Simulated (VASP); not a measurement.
# AlNi in VASP: relaxation of the atoms with PBE+D3(BJ)

Aim: the relaxation of the atoms of AlNi with PBE+D3(BJ).

Program: VASP 6.6.1. These are calculated values, not measurements. Logs are shortened: lines on timing, memory, paths and dates and some standing lists are left out, and cuts for length are marked.

## 1. The structure

The cell holds a slab with vacuum, 16 atoms: a = 4.017 Å, b = 5.680 Å, c = 30.566 Å, α = 90.00°, β = 90.00°, γ = 90.00°.

The cell was built by a generator and needn't be a form met in nature.

## 2. Relaxation of the atoms, PBE+D3(BJ)

INCAR reads:

```
PREC = Accurate ; ENCUT = 520
EDIFF = 1E-6 ; ISMEAR = 1
SIGMA = 0.1 ; LREAL = F
LASPH = T ; NELM = 120
ALGO = Fast ; ISIF = 2
LWAVE = F ; LCHARG = F
LDIPOL = T ; IDIPOL = 3
DIPOL = 0.5 0.5 0.500 ; GGA = PE
IVDW = 12 ; IBRION = 2
NSW = 90 ; EDIFFG = -0.02
KPAR = 4
```

KPOINTS reads:

```
regular mesh
0
Gamma
  8 6 1
```

POSCAR reads:

```
AlNi
1.0
    4.0165078900      0.0000000000      0.0000000000
    0.0000000000      5.6802000000      0.0000000000
    0.0000000000      0.0000000000     30.5659496500
Ni Al
8 8
Direct
    0.0000000000      0.7500000000      0.3998114100
    0.0000000000      0.2500000000      0.3998114100
    0.5000000000      0.7500000000      0.4666016300
    0.5000000000      0.2500000000      0.4666016300
    0.0000000000      0.7500000000      0.5333951100
    0.0000000000      0.2500000000      0.5333951100
    0.5000000000      0.7500000000      0.6001885900
    0.5000000000      0.2500000000      0.6001885900
    0.5000000000      0.5000000000      0.3998114100
    0.5000000000      0.0000000000      0.3998114100
    0.0000000000      0.5000000000      0.4666016300
    0.0000000000      0.0000000000      0.4666016300
    0.5000000000      0.5000000000      0.5333951100
    0.5000000000      0.0000000000      0.5333951100
    0.0000000000      0.5000000000      0.6001885900
    0.0000000000      0.0000000000      0.6001885900
```

Potentials or basis: VASP PAW PBE potentials, release 64 (Ni, Al).

Launch:

```bash
$ cat potpaw_PBE.64/Ni/POTCAR potpaw_PBE.64/Al/POTCAR > POTCAR
$ mpirun -np 4 vasp_std > vasp.out
```

OUTCAR:

```text
PREC = Accurate
   ENCUT = 520
   EDIFF = 1E-6
   ISMEAR = 1
   LREAL = F
   LASPH = T
   NELM = 120
   ISIF = 2
   GGA = PE
   IVDW = 12
   IBRION = 2
   NSW = 90
   EDIFFG = -0.02
 IVDW          = 12

 ion  position               nearest neighbor table
   1  0.000  0.750  0.400-   9 2.46  10 2.46   9 2.46  10 2.46  11 2.49  12 2.49   2 2.84   2 2.84
                             3 2.86   3 2.86
   2  0.000  0.250  0.400-   9 2.46  10 2.46   9 2.46  10 2.46  11 2.49  12 2.49   1 2.84   1 2.84
                             4 2.86   4 2.86
   3  0.500  0.750  0.467-  11 2.46  12 2.46  11 2.46  12 2.46   9 2.49  10 2.49  13 2.49  14 2.49
                             4 2.84   4 2.84   1 2.86   1 2.86   5 2.86   5 2.86
   4  0.500  0.250  0.467-  11 2.46  12 2.46  11 2.46  12 2.46   9 2.49  10 2.49  13 2.49  14 2.49
                             3 2.84   3 2.84   2 2.86   2 2.86   6 2.86   6 2.86
   5  0.000  0.750  0.533-  13 2.46  14 2.46  13 2.46  14 2.46  15 2.49  16 2.49  11 2.49  12 2.49
                             6 2.84   6 2.84   3 2.86   7 2.86   7 2.86   3 2.86
   6  0.000  0.250  0.533-  13 2.46  14 2.46  13 2.46  14 2.46  15 2.49  16 2.49  11 2.49  12 2.49
                             5 2.84   5 2.84   4 2.86   8 2.86   8 2.86   4 2.86
   7  0.500  0.750  0.600-  15 2.46  16 2.46  15 2.46  16 2.46  13 2.49  14 2.49   8 2.84   8 2.84
                             5 2.86   5 2.86
   8  0.500  0.250  0.600-  15 2.46  16 2.46  15 2.46  16 2.46  13 2.49  14 2.49   7 2.84   7 2.84
                             6 2.86   6 2.86
   9  0.500  0.500  0.400-   1 2.46   2 2.46   1 2.46   2 2.46   3 2.49   4 2.49  10 2.84  10 2.84
[... 23 lines left out ...]
 A1 = (   4.0165078900,   0.0000000000,   0.0000000000)
 A2 = (   0.0000000000,   5.6802000000,   0.0000000000)
 A3 = (   0.0000000000,   0.0000000000,  30.5659496500)

Analysis of symmetry for initial positions (statically):
=====================================================================
 Subroutine PRICEL returns following result:

  LATTYP: Found a simple orthorhombic cell.
 ALAT       =     2.8401000000
 B/A-ratio  =     1.4142135453
 C/A-ratio  =    10.7622793740

  Lattice vectors:

 A1 = (   0.0000000000,  -2.8401000000,   0.0000000000)
 A2 = (   4.0165078900,   0.0000000000,   0.0000000000)
 A3 = (   0.0000000000,   0.0000000000,  30.5659496500)

   2 primitive cells build up your supercell.

 Routine SETGRP: Setting up the symmetry group for a
 simple orthorhombic supercell.

 Subroutine GETGRP returns: Found  8 space group operations
 (whereof  4 operations were pure point group operations)
 out of a pool of  8 trial point group operations.

The static configuration has the point symmetry C_2v.
 The point group associated with its full space group is D_2h.

Analysis of symmetry for dynamics (positions and initial velocities):
[... 177 lines left out ...]
  ---------------------------------------------------
  ext. energy  EPLUGINS =         0.00000000
  ---------------------------------------------------
  free energy    TOTEN  =       -79.61357955 eV

  energy without entropy =      -79.61495813  energy(sigma->0) =      -79.61403907

------------------------ aborting loop because EDIFF is reached ----------------------------------------

 Edisp (eV)   -5.30431

 E8    (eV) :    -2.4314
[... 47 lines left out ...]
 number of electron     103.9999940 magnetization

------------------------ aborting loop because EDIFF is reached ----------------------------------------

 vacuum level on the upper side and lower side of the slab       (xc-potential included)         0.001        -0.010

 Edisp (eV)   -5.30363

 E8    (eV) :    -2.4310

  FORCE on cell =-STRESS in cart. coord.  units (eV):
  Direction    XX          YY          ZZ          XY          YZ          ZX
  --------------------------------------------------------------------------------------
  -------------------------------------------------------------------------------------
  Total      -2.93844    -7.14769    -0.91628     0.00000     0.00000     0.00000
  in kB      -6.75114   -16.42202    -2.10518     0.00000     0.00000     0.00000
  external pressure =       -8.43 kB  Pullay stress =        0.00 kB
[... 85 lines left out ...]
  FREE ENERGIE OF THE ION-ELECTRON SYSTEM (eV)
  ---------------------------------------------------
  free  energy   TOTEN  =       -85.1517160726 eV

  energy  without entropy=      -85.1483985746  energy(sigma->0) =      -85.15061024

[... ionic steps 4 to 7 ...]

--------------------------------------- Ionic step        8  -------------------------------------------

 number of electron     103.9999953 magnetization

------------------------ aborting loop because EDIFF is reached ----------------------------------------
[... 103 lines left out ...]
--------------------------------------- Ionic step       10  -------------------------------------------

 number of electron     103.9999933 magnetization

 dipolmoment           0.000000      0.000000      0.001361 electrons x Angstroem

 Free energy of the ion-electron system (eV)
  ---------------------------------------------------
  ext. energy  EPLUGINS =         0.00000000
  ---------------------------------------------------
  free energy    TOTEN  =       -79.85626578 eV

  energy without entropy =      -79.85150682  energy(sigma->0) =      -79.85467946

 E-fermi :  -0.6840     XC(G=0):  -3.9434

 val. band max:       -0.6951207548   @ k =   0.3750   0.3333   0.0000
 cond. band min:      -0.6727798125   @ k =   0.2500   0.3333   0.0000
 fundamental gap:      0.0223409423
 Fermi energy:        -0.6839559229

 k-point     1 :       0.0000    0.0000    0.0000
  band No.  band energies     occupation
      1     -11.4190      2.00000
      2      -9.9750      2.00000
      3      -8.0734      2.00000
      4      -7.1886      2.00000
      5      -7.0616      2.00000
      6      -6.3454      2.00000
[... 1289 lines left out ...]
     61       3.0121      0.00000
     62       3.0122      0.00000

------------------------ aborting loop because EDIFF is reached ----------------------------------------

 vacuum level on the upper side and lower side of the slab       (xc-potential included)        -0.002        -0.012

 Edisp (eV)   -5.30641

 E8    (eV) :    -2.4325

  FORCE on cell =-STRESS in cart. coord.  units (eV):
  Direction    XX          YY          ZZ          XY          YZ          ZX
  --------------------------------------------------------------------------------------
  -------------------------------------------------------------------------------------
  Total      -4.40606    -6.54892    -0.00101     0.00000     0.00000     0.00000
  in kB     -10.12304   -15.04632    -0.00233     0.00000     0.00000     0.00000
  external pressure =       -8.39 kB  Pullay stress =        0.00 kB
[... 31 lines left out ...]
  FREE ENERGIE OF THE ION-ELECTRON SYSTEM (eV)
  ---------------------------------------------------
  free  energy   TOTEN  =       -85.1626741580 eV

  energy  without entropy=      -85.1579152009  energy(sigma->0) =      -85.16108784

 reached required accuracy - stopping structural energy minimisation

 vacuum level on the upper side and lower side of the slab         4.053         4.042
```

It took 24 min on 4 MPI ranks of AMD EPYC 9R45 (Zen 5), shared host; peak memory 1.1 GiB.

Results:

- Free energy: -85.1627 eV
- Energy gained by relaxing: 15.3 meV/atom
- Ionic steps: 10
- Largest force after relaxing: 0.014 eV/Å
- Band gap on the k mesh: none (metal or under the smearing width)
- Dispersion energy per atom: -0.332 eV

Forces on the atoms (eV/Å):
```
Ni   0.000  0.000 -0.009
Ni   0.000  0.000 -0.009
Ni   0.000  0.000 -0.014
Ni   0.000  0.000 -0.014
Ni   0.000  0.000  0.014
Ni   0.000  0.000  0.014
Ni   0.000  0.000  0.009
Ni   0.000  0.000  0.009
Al   0.000  0.000  0.011
Al   0.000  0.000  0.011
Al   0.000  0.000  0.014
Al   0.000  0.000  0.014
Al   0.000  0.000 -0.014
Al   0.000  0.000 -0.014
Al   0.000  0.000 -0.011
Al   0.000  0.000 -0.011
```

Step by step:
```
step  energy change (eV)  largest force (eV/Å)  pressure (GPa)
   1              0.0000                0.6092           -0.81
   2             -0.1482                0.3944           -0.84
   3             -0.2338                0.2044           -0.82
   4             -0.2340                0.1880           -0.83
   5             -0.2408                0.0515           -0.85
   6             -0.2412                0.0632           -0.86
   7             -0.2429                0.0465           -0.84
   8             -0.2444                0.0276           -0.85
   9             -0.2442                0.0401           -0.84
  10             -0.2448                0.0138           -0.84
```

Final structure:
```
CELL_PARAMETERS angstrom
4.01651 0.00000 0.00000
0.00000 5.68020 0.00000
0.00000 0.00000 30.56595
ATOMIC_POSITIONS crystal
Ni 0.00000 0.75000 0.40277
Ni 0.00000 0.25000 0.40277
Ni 0.50000 0.75000 0.46799
Ni 0.50000 0.25000 0.46799
Ni 0.00000 0.75000 0.53201
Ni 0.00000 0.25000 0.53201
Ni 0.50000 0.75000 0.59723
Ni 0.50000 0.25000 0.59723
Al 0.50000 0.50000 0.39706
Al 0.50000 0.00000 0.39706
Al 0.00000 0.50000 0.46607
Al 0.00000 0.00000 0.46607
Al 0.50000 0.50000 0.53392
Al 0.50000 0.00000 0.53392
Al 0.00000 0.50000 0.60294
Al 0.00000 0.00000 0.60294
```

Levels at points of the mesh, in eV from the Fermi level:
```
           k point  band 49  band 50  band 51  band 52  band 53  band 54  band 55  band 56
(0.00, 0.00, 0.00)    -0.75    -0.49    -0.25     0.03     0.32     1.03     1.50     2.08
(0.50, 0.00, 0.00)    -0.87    -0.86    -0.79    -0.79    -0.43    -0.42     0.23     0.23
(0.00, 0.50, 0.00)     0.07     0.07     0.45     0.45     1.47     1.47     1.80     1.80
(0.50, 0.50, 0.00)    -0.62    -0.62    -0.61    -0.61     0.70     0.70     0.70     0.70
```

Spin polarisation is off, so any magnetic state and its effect on volume and gap are missing.
